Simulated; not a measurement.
The calculation used an electronic-structure code, DFT PBE, scalar-relativistic, plane waves, PAW. Cutoff 420 eV, Γ-centred meshes of about 0.25 Å⁻¹ or finer for metals and 0.3 Å⁻¹ for insulators (2π included), Gaussian smearing. These runs have no spin polarisation.

All energies are static (0 K, no zero-point motion).

Two forms of TiGe4Pd2 were relaxed alike.

A. Space group C2/m (No. 12), monoclinic, a = 11.393 Å, b = 3.843 Å, c = 5.880 Å, β = 101.0°. Ti is surrounded by 6 Ge at 2.64–2.65 Å and 2 Pd at 2.67 Å; Ge on its first site has 2 Pd at 2.55 Å, 1 Ti at 2.64 Å, 1 Pd at 2.73 Å, 1 Pd at 3.16 Å and 5 Ge at 3.17–3.31 Å; around Ge on its second site lie 1 Ge at 2.49 Å, 2 Pd at 2.61 Å, 2 Ti at 2.65 Å, 3 Ge at 3.18–3.31 Å and 1 Pd at 3.34 Å; Pd has 5 Ge at 2.55–2.73 Å, 1 Ti at 2.67 Å, 2 Pd at 2.84 Å, 1 Ge at 3.16 Å and 1 Ge at 3.34 Å.

B. Space group P4/mmm (No. 123), tetragonal, a = 5.693 Å, c = 3.712 Å. Around Ti lie 8 Ge at 2.81 Å and 4 Pd at 2.85 Å; Ge is surrounded by 2 Ge at 2.72 Å, 4 Pd at 2.74 Å, 2 Ti at 2.81 Å and 2 Ge at 2.98 Å; around Pd lie 8 Ge at 2.74 Å and 2 Ti at 2.85 Å.

Task: Which is lower in energy, and by how much?

Result: A is lower, by 10 meV/atom. A has space group C2/m (No. 12), 18.1 Å³/atom and no gap on its mesh; B has space group P4/mmm (No. 123), 17.2 Å³/atom and no gap. Counting Ge atoms around Pd and Ti (those within 1.25 times the shortest such distance or 1.15 times the sum of covalent radii; a plus sign parts nearer from farther groups), A has Ti 6, Pd 5+1 and B has Ti 8, Pd 8. A holds Ge–Ge pairs (shortest 2.49 Å); in B the shortest Ge–Ge distance is 2.72 Å, near bonding range too. The lower one is the more open, so pressure narrows the difference. Both come from trial cells of a structure search, whose lowest cell (P4/mmm, 17.2 Å³/atom) lies 55 meV/atom below the lower of the two.

The k mesh leaves some 4 meV/atom of noise in the energy of each metallic cell. Trial moments fell under 0.15 μB along the way in C2/m and P4/mmm; another start might hold them. Cells relaxed within their symmetry can be saddle points. Some candidate types were left out of the draw beforehand, so a known form may be missing.

Wall time of the runs with 7 atoms in the input, where recorded: PBE single point (2 runs), 46 to 81 s each; PBE cell relaxation (3 runs), 95 s to 5.7 min each. They ran on one thread of Intel Xeon at 2.7 GHz. Launch command: `dft run input.yaml --threads 1 --pin off --max-ram 2560MiB --backend cpu --events-out ev --progress --plain --runs-dir out`. This isn't a like-for-like benchmark. The hosts were shared with other jobs. The program was a development build.
